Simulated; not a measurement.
input.yaml

```yaml
crystal:
  lattice:
    - [0.0, 2.7640510321, 2.7640510321]
    - [2.7640510321, 0.0, 2.7640510321]
    - [2.7640510321, 2.7640510321, 0.0]
  atoms:
    - { symbol: Na, position: [0.0, 0.0, 0.0] }
hamiltonian:
  xc: r2scan
  pseudopotentials:
    kind: paw
    paw:
      Na: "pseudopotentials/Na.paw"
basis:
  ecutwfc: 500
  fft_grid_basis: typed
kpoints:
  mp_grid: { grid: [12, 12, 12], shift: [0, 0, 0] }
magnetization:
  spin_polarized: false
scf:
  occupations: { method: fermi_dirac, width: 0.1 }
  lower_state_search: "off"
output:
  stress: true
  write_density: true
  write_potential: true
  elf: true
  volumetric_format: npy
```

Output

```
Engine: dft, x86_64-unknown-linux-gnu
Pseudopotentials: kind: paw
Pseudopotential: Na, paw, valence charge 9, recommended cutoff 500 eV (meta_gga) 
Functional definition: r2SCAN
  parameter k0 = 0.174
  parameter k1 = 0.065
  parameter a1 = 4.9479
  exchange = r2scan_x(k0 = k0, k1 = k1, a1 = a1)
  correlation = r2scan_c
Crystal: 1 atoms, lattice volume = 42.235 Å³
Basis set: ecut = 500 eV, 1067 PW (Γ), exchange–correlation on 120×120×120 points (64 copies of the dense FFT grid, shifted against one another)
Bands: 9, of which v1, the nominal top of the filled ones, is band 5 counted from 1 (4 counted from 0)
Symmetry: 48 space group operations
Space group: Fm-3m (ITA 225), of the structure as read, at distance tolerance 3.5e-5 Å
k-points: 72 of 1728
Non-local potential: Na, projectors of the file, l = 0: 3, l = 1: 2, l = 2: 1
PAW form: soft (Blöchl's): semilocal exchange-correlation on the pseudo side does not see the compensation charge
PAW frozen core: Na, regenerated for the run's functional (the file was generated under x = pbe(κ = 0.804, μ = 0.2195149727645171), c = pbe(β = 0.06672455060314922))
PAW one-centre angular grid: Na, 302 points (default); XC on 339 of its mesh's 2595 points in the sphere
Initial density: superposition of atomic densities (neutral atoms: chi_scale 0, normalization atom), corrected by the library's trained network
Initial wavefunctions: pseudopotential atomic-orbital guess
Functional: x = r2scan, c = r2scan; τ floored in thin density (d = 2e-4 eV/Å³)
SCF iter   1: F=-1488.608688 eV  HF=-1488.619184 eV  |F-HF|=1.05e-2  |Δ(HF+E_count)|=         —  Δρ=6.85e-3  dr2=8.99e-3  dr2_τ=1.12e-4  ethr=1.77e-3  ⟨swp⟩=5.0  Hψ=4179  notcnv=0
SCF iter   2: F=-1488.612581 eV  HF=-1488.612460 eV  |F-HF|=1.21e-4  |Δ(HF+E_count)|=   6.72e-3  Δρ=2.20e-3  dr2=1.16e-3  dr2_τ=3.14e-4  ethr=9.99e-5  ⟨swp⟩=2.0  Hψ=1871  notcnv=0  defer=1
SCF iter   3: F=-1488.612909 eV  HF=-1488.612823 eV  |F-HF|=8.66e-5  |Δ(HF+E_count)|=   3.62e-4  Δρ=5.09e-4  dr2=7.24e-5  dr2_τ=1.32e-5  ethr=1.29e-5  ⟨swp⟩=2.0  Hψ=975  notcnv=0  defer=1
SCF iter   4: F=-1488.612917 eV  HF=-1488.612917 eV  |F-HF|=3.41e-7  |Δ(HF+E_count)|=   9.47e-5  Δρ=3.05e-5  dr2=3.07e-7  dr2_τ=2.15e-8  ethr=8.04e-7  ⟨swp⟩=2.6  Hψ=990  notcnv=0  defer=1
iter 5 did not close the SCF: its close was put off for the readings that it lacked (scf_convergence_deferred on its scf_iter line)
SCF iter   5: F=-1488.612917 eV  HF=-1488.612917 eV  |F-HF|=4.78e-9  |Δ(HF+E_count)|=   2.47e-7  Δρ=3.68e-6  dr2=4.33e-9  dr2_τ=3.84e-10  ethr=3.41e-9  ⟨swp⟩=2.0  Hψ=916  notcnv=0  defer=1
SCF iter   6: F=-1488.612917 eV  HF=-1488.612917 eV  |F-HF|=1.47e-10  |Δ(HF+E_count)|=   6.35e-9  Δρ=4.71e-7  dr2=9.68e-11  dr2_τ=3.80e-12  ethr=4.81e-11  ⟨swp⟩=4.4  Hψ=2949  notcnv=0
SCF 1 converged in 6 iterations: F = -1488.612917 eV  dr2 = 9.68e-11
SCF converged after 6 iterations
Free energy (F): -1488.612917 eV
Harris-Foulkes:  -1488.612917 eV  (|F-HF|=1.47e-10)
Internal energy: -1488.597878 eV  (E = F + TS)
E sigma→0 (E₀):  -1488.605398 eV
Entropy (-TS):   -0.015039 eV (-15.039 meV/atom)
Fermi energy:    1.220752 eV
--- Per-component energies (eV) ---
  E_band       = -257.548596
  E_kinetic    = 119.874287
  E_local      = -1482.976244  (includes V_loc(G=0)·N_el)
  E_nonlocal   = 115.826883
  E_hartree    = 545.701561
  E_xc         = -35.555083
  E_vxc        = -53.571259  (∫ρ·V_xc dr)
  E_paw        = -267.764221  (= ΣΔE_a)
  E_vpaw       = -52.982897  (= ΣTr[D̂ρ^β])
  E_aug_tail   = -0.000001  (compensation charges beyond the density's cutoff)
  E_vtau       = 4.877421  (kinetic-family band-sum trace: ∫τ·v_τ [+ j·A + Jᵃ·Aᵃ] dr)
  E_ewald      = -483.678793
  E_core_change = -0.026267  (= ΣΔE_core)
  E_smearing   = -0.015039  (= −TS)
  E_closure    = 0.000000  (closes the sum)
  Σ components = -1488.612917   (vs F -1488.612917, Δ=0.00e0)
--- Stress (GPa, compression-positive) ---
       -0.692240      -0.000000       0.000000
       -0.000000      -0.692240      -0.000000
        0.000000      -0.000000      -0.692240
  P = ⅓ Tr σ = -0.6922 GPa (-6.922 kbar)
--- Band table (eV; the first three rows and the last of 72) ---
  k-point 0: bands = ["-54.3862", "-24.7830", "-24.7830", "-24.7830", "-1.9888", "12.3853", "12.3853", "12.3853", "13.4559"]
  k-point 1: bands = ["-54.3861", "-24.7845", "-24.7832", "-24.7832", "-1.8754", "10.7614", "12.1507", "12.1507", "13.4948"]
  k-point 2: bands = ["-54.3859", "-24.7886", "-24.7838", "-24.7838", "-1.5363", "8.7148", "11.7821", "11.7821", "13.0877"]
  k-point 71: bands = ["-54.3849", "-24.7977", "-24.7977", "-24.7914", "4.1871", "4.1871", "4.3246", "6.0119", "14.2776"]
```

Launched by

```sh
dft run input.yaml --threads 1 --pin off --max-ram 3584MiB --backend cpu --events-out ev --progress --plain --runs-dir out
```

On 1 thread of Intel(R) Xeon(R) Platinum 8259CL CPU @ 2.50GHz (Skylake/Cascade Lake) (shared host) this took about 6 s of wall time and 5.9 s of CPU time.
